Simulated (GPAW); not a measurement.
# SiC (Fm-3m) in GPAW: convergence with bands over the usual count

Aim: find how far bands over the usual count must go before the results for SiC settle, at r2SCAN. This setting moves, with any that are tied to it; all else stays.

Program: GPAW 26.7.0. These are calculated values, not measurements. Logs are shortened: lines on timing, memory, paths and dates and some standing lists are left out, and cuts for length are marked. The log counts tension as positive stress, the text compression.

### Step 1. The crystal as given

It takes space group Fm-3m (No. 225, cubic). The conventional cell has a = 4.835 Å, b = 4.835 Å, c = 4.835 Å, α = 90.00°, β = 90.00°, γ = 90.00°. Si (site symmetry m-3m) has 6 C at 2.42 Å as nearest neighbours. C (site symmetry m-3m) has 6 Si at 2.42 Å as nearest neighbours.

The cell was built by a generator and needn't be a form met in nature.

### Step 2. With bands over the usual count 0.72

File run.py:

```python
from ase.dft.bandgap import bandgap
from ase.io import read, write
from ase.units import GPa
from gpaw import GPAW, PW

atoms = read('SiC.xyz')

calc = GPAW(mode=PW(800),
            xc='MGGA_X_R2SCAN+MGGA_C_R2SCAN',
            kpts={'size': (10, 10, 10), 'gamma': True},
            occupations={'name': 'fermi-dirac', 'width': 0.05},
            nbands=8,
            convergence={'density': 1e-05, 'energy': 1e-05},
            maxiter=100,
            txt='gpaw.txt')
atoms.calc = calc
energy = atoms.get_potential_energy()
forces = atoms.get_forces()
stress = atoms.get_stress()
calc.write('gs.gpw')
write('result.traj', atoms)
print(f'Energy: {energy:.6f} eV')
print('Forces (eV/A):')
print(forces.round(4))
print('Stress (GPa):', (stress / GPa).round(3))
print('Fermi level:', round(calc.get_fermi_level(), 4), 'eV')
print(f'Gap: {bandgap(calc)[0]:.4f} eV, direct: {bandgap(calc, direct=True)[0]:.4f} eV')
```

File SiC.xyz:

```xyz
2
Lattice="0.0000000000 2.4175119100 2.4175119100 2.4175119100 0.0000000000 2.4175119100 2.4175119100 2.4175119100 0.0000000000" Properties=species:S:1:pos:R:3 pbc="T T T"
Si     0.0000000000      0.0000000000      0.0000000000
C      2.4175119100      2.4175119100      2.4175119100
```

Potentials or basis: GPAW PAW data sets (gpaw-data 1.2.1), pw.

On the command line:

```console
OMP_NUM_THREADS=1 python run.py
```

It took 42 s on 1 thread of Arm Neoverse V1, shared host; peak memory 0.21 GiB.

Results:

- Free energy: -15.0130 eV
- Pressure: -40.5 GPa
- Band gap on the k mesh: none (metal or under the smearing width)

### Step 3. With bands over the usual count 0.8

Changes to run.py since step 2:

```diff
@@ -11,3 +11,3 @@
             occupations={'name': 'fermi-dirac', 'width': 0.05},
-            nbands=8,
+            nbands=9,
             convergence={'density': 1e-05, 'energy': 1e-05},
```

SiC.xyz is that of step 2.

Potentials or basis: GPAW PAW data sets (gpaw-data 1.2.1), pw.

On the command line:

```console
OMP_NUM_THREADS=1 python run.py
```

It took 47 s on 1 thread of Arm Neoverse V1, shared host; peak memory 0.21 GiB.

It converged, with:

- Free energy: -15.0130 eV
- Pressure: -40.5 GPa
- Band gap on the k mesh: none (metal or under the smearing width)

### Step 4. With bands over the usual count 0.9

Changes to run.py since step 3:

```diff
@@ -11,3 +11,3 @@
             occupations={'name': 'fermi-dirac', 'width': 0.05},
-            nbands=9,
+            nbands=10,
             convergence={'density': 1e-05, 'energy': 1e-05},
```

SiC.xyz is that of step 3.

On the command line:

```console
OMP_NUM_THREADS=1 python run.py
```

Wall time 52 s (1 thread of Arm Neoverse V1, shared host); peak memory 0.21 GiB.

It converged, with:

| Property | Result |
| --- | --- |
| Free energy | -15.0130 eV |
| Pressure | -40.5 GPa |
| Band gap on the k mesh | none (metal or under the smearing width) |

### Step 5. With bands over the usual count 1

Changes to run.py since step 4:

```diff
@@ -11,3 +11,3 @@
             occupations={'name': 'fermi-dirac', 'width': 0.05},
-            nbands=10,
+            nbands=11,
             convergence={'density': 1e-05, 'energy': 1e-05},
```

SiC.xyz is that of step 4.

On the command line:

```console
OMP_NUM_THREADS=1 python run.py
```

Run time: 56 s. Hardware: 1 thread of Arm Neoverse V1, shared host; peak memory 0.21 GiB.

The run converged. Its results:

```yaml
Free_energy: -15.0130 eV
Pressure: -40.5 GPa
Band_gap_on_the_k_mesh: none (metal or under the smearing width)
```

### Step 6. With bands over the usual count 1.3

Changes to run.py since step 5:

```diff
@@ -11,3 +11,3 @@
             occupations={'name': 'fermi-dirac', 'width': 0.05},
-            nbands=11,
+            nbands=15,
             convergence={'density': 1e-05, 'energy': 1e-05},
```

SiC.xyz is that of step 5.

Potentials or basis: GPAW PAW data sets (gpaw-data 1.2.1), pw.

On the command line:

```console
OMP_NUM_THREADS=1 python run.py
```

It took 73 s on 1 thread of Arm Neoverse V1, shared host; peak memory 0.21 GiB.

Results (log left out):

```yaml
Free_energy: -15.0130 eV
Pressure: -40.5 GPa
Band_gap_on_the_k_mesh: none (metal or under the smearing width)
```

### Step 7. With bands over the usual count 1.7

Changes to run.py since step 6:

```diff
@@ -11,3 +11,3 @@
             occupations={'name': 'fermi-dirac', 'width': 0.05},
-            nbands=15,
+            nbands=19,
             convergence={'density': 1e-05, 'energy': 1e-05},
```

SiC.xyz is that of step 6.

On the command line:

```console
OMP_NUM_THREADS=1 python run.py
```

Run time: 88 s. Hardware: 1 thread of Arm Neoverse V1, shared host; peak memory 0.22 GiB.

The run converged. Its results:

* Free energy: -15.0130 eV
* Pressure: -40.5 GPa
* Band gap on the k mesh: none (metal or under the smearing width)

### Step 8. With bands over the usual count 2.5

Changes to run.py since step 7:

```diff
@@ -11,3 +11,3 @@
             occupations={'name': 'fermi-dirac', 'width': 0.05},
-            nbands=19,
+            nbands=28,
             convergence={'density': 1e-05, 'energy': 1e-05},
```

SiC.xyz is that of step 7.

Potentials or basis: GPAW PAW data sets (gpaw-data 1.2.1), pw.

On the command line:

```console
OMP_NUM_THREADS=1 python run.py
```

gpaw.txt:

```text
__  _  _
 | _ |_)|_||  |
 |__||  | ||/\| - 26.7.0

Input parameters:
  mode=PW(ecut=800.0),
  convergence={'density': 1e-05, 'energy': 1e-05},
  kpts=MonkhorstPack(size=(10, 10, 10), gamma=True),
  maxiter=100,
  nbands=28,
  occupations=Occupations(name='fermi-dirac', width=0.05),
  xc=XC(name='MGGA_X_R2SCAN+MGGA_C_R2SCAN')

Diagonalizing LCAO Hamiltonian
Converting LCAO to pw mode

               C

       Si

Atoms  # Å, Bohr magnetons
|   | symbol |        x |        y |        z |    initial magnetic moments |
|---|--------|----------|----------|----------|-----------------------------|
| 0 |     Si | 0.000000 | 0.000000 | 0.000000 | ( 0.0000,  0.0000,  0.0000) |
| 1 |      C | 2.417512 | 2.417512 | 2.417512 | ( 0.0000,  0.0000,  0.0000) |

Unit cell  # Å
| periodic |        x |        y |        z |  lengths |    angles |
|----------|----------|----------|----------|----------|-----------|
|      yes | 0.000000 | 2.417512 | 2.417512 | 3.418878 | 60.000000 |
|      yes | 2.417512 | 0.000000 | 2.417512 | 3.418878 | 60.000000 |
|      yes | 2.417512 | 2.417512 | 0.000000 | 3.418878 | 60.000000 |

Number of symmetries: 48
Symmetry operations  # r_c * U_cc + t_c -> r_c
|    | kind |            matrix            |
|----|------|------------------------------|
|  0 |  σ   |  1, 0, 0,  1, 0,-1,  1,-1, 0 |
|  1 |  C2  |  1, 0, 0,  1,-1, 0,  1, 0,-1 |
|  2 |  E   |  1, 0, 0,  0, 1, 0,  0, 0, 1 |
|  3 |  σ   |  1, 0, 0,  0, 0, 1,  0, 1, 0 |
|  4 |  C4  |  1, 0,-1,  1, 0, 0,  1,-1, 0 |
|  5 |  S6  |  1, 0,-1,  1,-1, 0,  1, 0, 0 |
|  6 |  σ   |  1, 0,-1,  0, 1,-1,  0, 0,-1 |
|  7 |  C3  |  1, 0,-1,  0, 0,-1,  0, 1,-1 |
|  8 |  S6  |  1,-1, 0,  1, 0, 0,  1, 0,-1 |
|  9 |  C4  |  1,-1, 0,  1, 0,-1,  1, 0, 0 |
| 10 |  C3  |  1,-1, 0,  0,-1, 1,  0,-1, 0 |
| 11 |  σ   |  1,-1, 0,  0,-1, 0,  0,-1, 1 |
| 12 |  σ   |  0, 1, 0,  1, 0, 0,  0, 0, 1 |
| 13 |  C4  |  0, 1, 0,  0, 1,-1, -1, 1, 0 |
| 14 |  C3  |  0, 1, 0,  0, 0, 1,  1, 0, 0 |
| 15 |  S6  |  0, 1, 0, -1, 1, 0,  0, 1,-1 |
| 16 |  C2  |  0, 1,-1,  1, 0,-1,  0, 0,-1 |
| 17 |  σ   |  0, 1,-1,  0, 1, 0, -1, 1, 0 |
| 18 |  S4  |  0, 1,-1,  0, 0,-1,  1, 0,-1 |
| 19 |  C4  |  0, 1,-1, -1, 1, 0,  0, 1, 0 |
| 20 |  C3  |  0, 0, 1,  1, 0, 0,  0, 1, 0 |
| 21 |  σ   |  0, 0, 1,  0, 1, 0,  1, 0, 0 |
| 22 |  S6  |  0, 0, 1,  0,-1, 1, -1, 0, 1 |
| 23 |  C4  |  0, 0, 1, -1, 0, 1,  0,-1, 1 |
| 24 |  S4  |  0, 0,-1,  1, 0,-1,  0, 1,-1 |
| 25 |  C3  |  0, 0,-1,  0, 1,-1,  1, 0,-1 |
| 26 |  C2  |  0, 0,-1,  0,-1, 0, -1, 0, 0 |
| 27 |  S6  |  0, 0,-1, -1, 0, 0,  0,-1, 0 |
| 28 |  S4  |  0,-1, 1,  1,-1, 0,  0,-1, 0 |
| 29 |  C4  |  0,-1, 1,  0, 0, 1, -1, 0, 1 |
| 30 |  C2  |  0,-1, 1,  0,-1, 0,  1,-1, 0 |
| 31 |  σ   |  0,-1, 1, -1, 0, 1,  0, 0, 1 |
| 32 |  C3  |  0,-1, 0,  1,-1, 0,  0,-1, 1 |
| 33 |  S6  |  0,-1, 0,  0, 0,-1, -1, 0, 0 |
| 34 |  S4  |  0,-1, 0,  0,-1, 1,  1,-1, 0 |
| 35 |  C2  |  0,-1, 0, -1, 0, 0,  0, 0,-1 |
| 36 |  C2  | -1, 1, 0,  0, 1, 0,  0, 1,-1 |
| 37 |  S6  | -1, 1, 0,  0, 1,-1,  0, 1, 0 |
| 38 |  S4  | -1, 1, 0, -1, 0, 1, -1, 0, 0 |
| 39 |  C3  | -1, 1, 0, -1, 0, 0, -1, 0, 1 |
| 40 |  S6  | -1, 0, 1,  0, 0, 1,  0,-1, 1 |
| 41 |  C2  | -1, 0, 1,  0,-1, 1,  0, 0, 1 |
| 42 |  C3  | -1, 0, 1, -1, 1, 0, -1, 0, 0 |
| 43 |  S4  | -1, 0, 1, -1, 0, 0, -1, 1, 0 |
| 44 |  C2  | -1, 0, 0,  0, 0,-1,  0,-1, 0 |
| 45 |  i   | -1, 0, 0,  0,-1, 0,  0, 0,-1 |
| 46 |  σ   | -1, 0, 0, -1, 1, 0, -1, 0, 1 |
| 47 |  C2  | -1, 0, 0, -1, 0, 1, -1, 1, 0 |

BZ-sampling:
  Number of BZ points: 1000
  Number of IBZ points: 47

  Monkhorst-Pack size: [10, 10, 10]
  Monkhorst-Pack shift: [0.05, 0.05, 0.05]

K-points  # in reciprocal-cell coordinates
|     |                                coordinates |     weight |
|-----|--------------------------------------------|------------|
|   0 | (  0.00000000,   0.00000000,   0.00000000) | 0.00100000 |
|   1 | (  0.10000000,   0.10000000,   0.00000000) | 0.00600000 |
|   2 | (  0.10000000,   0.10000000,   0.10000000) | 0.00800000 |
|   3 | (  0.20000000,   0.10000000,   0.10000000) | 0.01200000 |
|   4 | (  0.20000000,   0.20000000,   0.00000000) | 0.00600000 |
|   5 | (  0.20000000,   0.20000000,   0.10000000) | 0.02400000 |
|   6 | (  0.20000000,   0.20000000,   0.20000000) | 0.00800000 |
|   7 | (  0.30000000,   0.20000000,   0.10000000) | 0.02400000 |
|   8 | (  0.30000000,   0.20000000,   0.20000000) | 0.02400000 |
|   9 | (  0.30000000,   0.30000000,   0.00000000) | 0.00600000 |
| ... |                                            |            |
|  46 | (  0.50000000,   0.50000000,   0.50000000) | 0.00400000 |

Plane wave coefficients: 1470
Cutoff: 800.0 eV

Spin-components: 1 (collinear spins)
Bands:           28
Projectors:      10
Spin-degeneracy: 2
Datatype:        complex128

Parallelization:
  kpt:    1
  domain: 1
  band:   1

Density:
  Valence electrons: 8.0
  Components: 1
  Grid points: [24 24 24]
  Charge: 0.0  # |e|

Potential:
  Grid points: [24 24 24]

species:
  Si:
    name:    Silicon
    Z:       14.0
    valence: 4
    core:    10
    charge:  0.0  # [|e|]
    compensation charges:
      type: gauss
      rc: 0.33  # [Å]
      lmax: 2
    cutoffs:
      filter: 1.86  # [Å]
      core: 2.06  # [Å]
    projectors
    | kind |    occ | energy [eV] | rcut [Å] |
    |------|--------|-------------|----------|
    |   3s |  2.000 |     -10.812 |    1.058 |
    |   3p |  2.000 |      -4.081 |    1.058 |
    |    s |        |      16.399 |    1.058 |
    |    p |        |      23.130 |    1.058 |
    |    d |        |       0.000 |    1.058 |

    Using partial waves for Si as LCAO basis

  C:
    name:    Carbon
    Z:       6.0
    valence: 4
    core:    2
    charge:  0.0  # [|e|]
    compensation charges:
      type: gauss
      rc: 0.20  # [Å]
      lmax: 2
    cutoffs:
      filter: 1.14  # [Å]
      core: 1.14  # [Å]
    projectors
    | kind |    occ | energy [eV] | rcut [Å] |
    |------|--------|-------------|----------|
    |   2s |  2.000 |     -13.751 |    0.635 |
    |   2p |  2.000 |      -5.284 |    0.635 |
    |    s |        |      13.461 |    0.635 |
    |    p |        |      21.927 |    0.635 |
    |    d |        |       0.000 |    0.635 |

    Using partial waves for C as LCAO basis

Reference energy: -8913.972366  # eV

eigensolver:
  PPCG
  Converge bands: occupied
  niter=2

density mixing:
  MSR1-Mixer
  Pratt-step length: 0.05
  Maximum mixing coefficient: 0.75
  Old densities: 10
  SVD Regularization: 0.005
  Good broyden scale: 1.0
  Trust region scale: 1.0
  Backstep threshold: 4.0
  History deletion threshold: 6.0
  Fourier metric: weight=20.0, sigma=0.015

occupation numbers:
  Fermi-Dirac:
    width: 0.0500  # eV

poisson solver:
  ecut: 6400.0  # eV

xc functional:
  name: MGGA_X_R2SCAN+MGGA_C_R2SCAN with 2 nearest neighbor stencil

convergence criteria:
- Maximum integral of absolute [dens]ity change: 1e-05 electrons / valence electron
- Maximum [total energy] change in last 3 cyles: 1e-05 eV / valence electron
- Maximum integral of absolute [eigenst]ate change: 4e-08 eV^2 / valence electron
maximum number of iterations: 100

SCF iterations
|iter     | |      energy | eigst |  dens |
|---------|-|-------------|-------|-------|
|iter:   1| |  -17.132449 | -0.22 |       |
|iter:   2| |  -15.290424 | -1.75 | -0.75 |
|iter:   3| |  -15.046794 | -2.37 | -0.79 |
|iter:   4| |  -15.008378 | -2.59 | -1.35 |
|iter:   5| |  -15.009475 | -3.70 | -1.65 |
|iter:   6| |  -15.009531 | -5.32 | -2.77 |
|iter:   7| |  -15.009551c| -5.68 | -3.19 |
|iter:   8| |  -15.009551c| -7.74c| -4.06 |
|iter:   9| |  -15.009551c| -7.49c| -4.86 |
|iter:  10| |  -15.009551c| -8.41c| -5.55c|

Converged in 10 steps
Energy contributions relative to reference atoms: (reference = -8913.972366)

Energy contributions:
  Kinetic:         -19.472085
  Coulomb:          15.808300
  Zero:              0.007281
  External:          0.000000
  Xc:              -11.349627
  Entropy:          -0.006840
  Spinorbit:         0.000000
  ----------------------------
  Free energy:     -15.012971
  Extrapolated:    -15.009551

dipole moment: (-10.531109, -10.531109, -10.531109)  # |e|*Ang

Fermi level: 5.502
Eigenvalues  # (at kpt = [0.000, 0.000, 0.000])
| band index |      eig [eV] | occ [0-2] |
|------------|---------------|-----------|
|          0 |        -8.429 |     2.000 |
|          1 |         5.645 |     0.108 |
|          2 |         5.645 |     0.108 |
|          3 |         5.645 |     0.108 |
|          4 |         5.948 |     0.000 |
|          5 |        13.662 |     0.000 |
|          6 |        13.662 |     0.000 |
|          7 |        13.662 |     0.000 |
|          8 |        14.864 |     0.000 |
|        ... |               |           |
|         27 |        52.866 |     0.000 |

No gap
No difference between direct/indirect transitions

Forces  # eV/Ang
|       x |        y |        z |
|---------|----------|----------|
| 0.00000 |  0.00000 |  0.00000 |  # Si   0
| 0.00000 | -0.00000 | -0.00000 |  # C    1

Stress tensor  # eV/Ang^3
|        x |         y |         z |
|----------|-----------|-----------|
| 0.252856 |  0.000000 |  0.000000 |
| 0.000000 |  0.252856 | -0.000000 |
| 0.000000 | -0.000000 |  0.252856 |

# Writing to gs.gpw (mode='')
```

Run time: 2.2 min. Hardware: 1 thread of Arm Neoverse V1, shared host; peak memory 0.23 GiB.

What came out:

| Quantity | Value |
| --- | --- |
| Free energy | -15.0130 eV |
| Pressure | -40.5 GPa |
| Band gap on the k mesh | none (metal or under the smearing width) |

### Step 9. The series at a glance

```csv
bands over the usual count,"energy less the tightest run, at zero smearing (meV/atom)",SCF cycles,CPU time (s),peak memory (GiB)
0.72,0.00,10,42,0.21
0.8,0.00,10,47,0.21
0.9,0.00,10,52,0.21
1,0.00,10,56,0.21
1.3,0.00,10,73,0.21
1.7,0.00,10,88,0.22
2.5,0.00,10,130,0.23
```

Against the tightest run, the energy stays within 1 meV/atom from 0.72 on. The tightest run that finished is the yardstick and may itself not be fully converged.

Caveats: the pressure on the cell as given is tens of GPa; the PAW data sets were made with another functional, which shifts forces and pressure a little.
